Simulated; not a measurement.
All numbers below come from DFT PBE, scalar-relativistic, plane waves, PAW. Cutoff 420 eV, Γ-centred 6×6×10 mesh (6-atom cell), Gaussian smearing of 0.10 eV, no spin polarisation.

Formation energies are uncorrected and count from the elements' standard states at the same level.

Question: Find a candidate trigonal metal that holds Se and 1 more element, with a formation energy near −0.16 eV/atom and a density near 7.85 g/cm³, in a cell of 6 atoms. Its symmetry should be P3_121 (No. 152).

Answer: HgSe, space group P3_121 (No. 152). Around Hg lie 2 Se at 2.63 Å and 2 Se at 2.86 Å; Se is surrounded by 2 Hg at 2.63 Å and 2 Hg at 2.86 Å.

```cif
data_structure
_symmetry_space_group_name_H-M 'P3_121'
_symmetry_Int_Tables_number 152
_cell_length_a 6.8690
_cell_length_b 6.8690
_cell_length_c 4.3439
_cell_angle_alpha 90.000
_cell_angle_beta 90.000
_cell_angle_gamma 120.000
_cell_volume 177.50
loop_
_atom_site_label
_atom_site_type_symbol
_atom_site_symmetry_multiplicity
_atom_site_Wyckoff_symbol
_atom_site_fract_x
_atom_site_fract_y
_atom_site_fract_z
_atom_site_occupancy
Hg1 Hg 3 a 0.66376 0.66376 0.00000 1
Se1 Se 3 b 0.00000 0.60763 0.16667 1
```

| Property | Result |
| --- | --- |
| Volume per atom | 29.58 Å³ |
| Density | 7.85 g/cm³ |
| Energy over the elements | −0.16 eV/atom |
| Gap on the 6×6×10 mesh of the 6-atom cell | 0 eV (the bands meet within 0.015 eV) |

It was reached by relaxing an invented guess, and it needn't be the stable form of this composition. Other answers may fit too; this one was computed.

These runs have no spin–orbit coupling, which can matter for Hg. The reference form of Se is held partly by dispersion forces, which this level lacks. A structure relaxed within its symmetry needn't be a true minimum.

Wall time of the runs with 6 atoms in the input, where recorded: PBE single point, 2.3 s; PBE cell relaxation, 33 s. They ran on 4 threads of Arm Neoverse V2. Launch command: `dft run input.yaml --threads 4 --pin off --max-ram 8192MiB --backend cpu --events-out ev --progress --plain --runs-dir out`. Each time covers all that its run computed. The hosts were shared, so the times are rough. The program was a development build.
